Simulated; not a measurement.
**S started on a Pb site next to Pb started in the widest void in rocksalt PbS, 65 atoms, charge −1**

All numbers come from an electronic-structure code (PAW, plane waves, no spin–orbit coupling) at the single k point (¼, ¼, ¼) without its symmetry partners. The atoms were relaxed with PBEsol in a fixed cell; other functionals are single points on those atoms unless said otherwise. The valence top and gap of the host come from its small cell on a dense mesh, with the band extrema sought between the mesh points, lined up by the mean potential, PBEsol gap 0.19 eV, r²SCAN gap 0.55 eV. The charge correction uses an assumed dielectric constant of 170.

Relaxed structure:

```yaml
crystal:
  lattice:
    - [11.80000, 0.00000, 0.00000]
    - [0.00000, 11.80000, 0.00000]
    - [0.00000, 0.00000, 11.80000]
  atoms:
    - { symbol: S, position: [0.24669, 0.99626, 0.99757] }
    - { symbol: S, position: [0.24384, 0.99944, 0.49766] }
    - { symbol: S, position: [0.24417, 0.49604, 0.99973] }
    - { symbol: S, position: [0.24802, 0.49769, 0.49956] }
    - { symbol: S, position: [0.74704, 0.99891, 0.99829] }
    - { symbol: S, position: [0.74597, 0.99561, 0.49755] }
    - { symbol: S, position: [0.74549, 0.49785, 0.99008] }
    - { symbol: S, position: [0.76269, 0.48138, 0.48211] }
    - { symbol: S, position: [0.99692, 0.24604, 0.99671] }
    - { symbol: S, position: [0.00028, 0.24292, 0.49659] }
    - { symbol: S, position: [0.99945, 0.74645, 0.99920] }
    - { symbol: S, position: [0.00189, 0.74390, 0.49859] }
    - { symbol: S, position: [0.49681, 0.24293, 0.00014] }
    - { symbol: S, position: [0.49979, 0.23945, 0.49961] }
    - { symbol: S, position: [0.49881, 0.74392, 0.00175] }
    - { symbol: S, position: [0.47773, 0.76560, 0.47743] }
    - { symbol: S, position: [0.99777, 0.99623, 0.24641] }
    - { symbol: S, position: [0.99845, 0.99884, 0.74680] }
    - { symbol: S, position: [0.99993, 0.49600, 0.24390] }
    - { symbol: S, position: [0.99028, 0.49779, 0.74523] }
    - { symbol: S, position: [0.49783, 0.99941, 0.24358] }
    - { symbol: S, position: [0.49767, 0.99554, 0.74572] }
    - { symbol: S, position: [0.49973, 0.49767, 0.24765] }
    - { symbol: S, position: [0.48234, 0.48137, 0.76253] }
    - { symbol: S, position: [0.59564, 0.64360, 0.59543] }
    - { symbol: S, position: [0.24789, 0.24625, 0.24767] }
    - { symbol: S, position: [0.24434, 0.24430, 0.74808] }
    - { symbol: S, position: [0.24485, 0.74657, 0.24460] }
    - { symbol: S, position: [0.24699, 0.74553, 0.74663] }
    - { symbol: S, position: [0.74828, 0.24430, 0.24412] }
    - { symbol: S, position: [0.74567, 0.25141, 0.74549] }
    - { symbol: S, position: [0.74680, 0.74549, 0.24671] }
    - { symbol: S, position: [0.76021, 0.75876, 0.76007] }
    - { symbol: Pb, position: [0.99617, 0.99601, 0.99595] }
    - { symbol: Pb, position: [0.99782, 0.99537, 0.49736] }
    - { symbol: Pb, position: [0.99257, 0.49581, 0.99238] }
    - { symbol: Pb, position: [0.99724, 0.49280, 0.49430] }
    - { symbol: Pb, position: [0.49760, 0.99535, 0.99767] }
    - { symbol: Pb, position: [0.49760, 0.99791, 0.49741] }
    - { symbol: Pb, position: [0.49457, 0.49277, 0.99699] }
    - { symbol: Pb, position: [0.24584, 0.24545, 0.99690] }
    - { symbol: Pb, position: [0.24648, 0.24427, 0.49811] }
    - { symbol: Pb, position: [0.24605, 0.74461, 0.99767] }
    - { symbol: Pb, position: [0.24443, 0.74481, 0.49657] }
    - { symbol: Pb, position: [0.74595, 0.24880, 0.99366] }
    - { symbol: Pb, position: [0.74935, 0.24546, 0.49598] }
    - { symbol: Pb, position: [0.74864, 0.74641, 0.99673] }
    - { symbol: Pb, position: [0.76289, 0.75363, 0.48853] }
    - { symbol: Pb, position: [0.24736, 0.99562, 0.24717] }
    - { symbol: Pb, position: [0.24637, 0.99601, 0.74640] }
    - { symbol: Pb, position: [0.24599, 0.49612, 0.24585] }
    - { symbol: Pb, position: [0.24414, 0.49516, 0.74743] }
    - { symbol: Pb, position: [0.74658, 0.99598, 0.24622] }
    - { symbol: Pb, position: [0.74767, 0.99742, 0.74751] }
    - { symbol: Pb, position: [0.74763, 0.49516, 0.24391] }
    - { symbol: Pb, position: [0.73755, 0.50308, 0.73729] }
    - { symbol: Pb, position: [0.99709, 0.24546, 0.24560] }
    - { symbol: Pb, position: [0.99384, 0.24880, 0.74572] }
    - { symbol: Pb, position: [0.99782, 0.74461, 0.24587] }
    - { symbol: Pb, position: [0.99690, 0.74640, 0.74843] }
    - { symbol: Pb, position: [0.49834, 0.24419, 0.24629] }
    - { symbol: Pb, position: [0.49618, 0.24544, 0.74914] }
    - { symbol: Pb, position: [0.49677, 0.74476, 0.24419] }
    - { symbol: Pb, position: [0.48873, 0.75365, 0.76283] }
    - { symbol: Pb, position: [0.48667, 0.47725, 0.48640] }
```

Chemical potentials μ are those of reference phases of the elements at zero temperature by the same functional (the usual solids, diamond for C, grey Sn, and the molecules H2, N2, O2, F2, Cl2, Br2 and S8).

```csv
functional,E(defect) − E(host) − Σ nμ + q·E_VBM (eV),monopole (eV),alignment (eV),formation energy at E_F = VBM (eV),moment (μB),"wall time, shared host"
PBEsol,3.00,0.01,-0.07,2.94,1.0,33 s on NVIDIA H100 (relaxation)
r²SCAN,3.59,0.01,-0.07,3.53,1.0,14 s on NVIDIA H100
```

(1) How does the monopole term follow by hand for this cubic cell?

r²SCAN one-electron levels near the gap (the ten most localised at most), from the host's valence top, not corrected for the charge's images:

| level (eV) | spin | filling | atoms sharing it | element of the atom with most weight |
| --- | --- | --- | --- | --- |
| -0.28 | up | 1.00 | 14.3 | S |
| -0.21 | down | 1.00 | 13.2 | S |
| -0.20 | up | 1.00 | 18.5 | S |
| -0.14 | down | 1.00 | 16.6 | S |
| 0.18 | up | 1.00 | 6.8 | S |
| 0.84 | down | 0.00 | 7.7 | S |

All elements are taken at their own reference at once; growth conditions shift these energies, within the limits that competing phases set.

One k point and a cell of this size can leave errors of several tenths of an eV in such numbers.

Results:

(1) q²·α·e²/(4πε₀)/(2εL) with the Madelung constant α = 2.837 and e²/4πε₀ = 14.40 eV·Å: 1 × 2.837 × 14.40 / (2 × 170 × 11.800) = 0.01 eV.
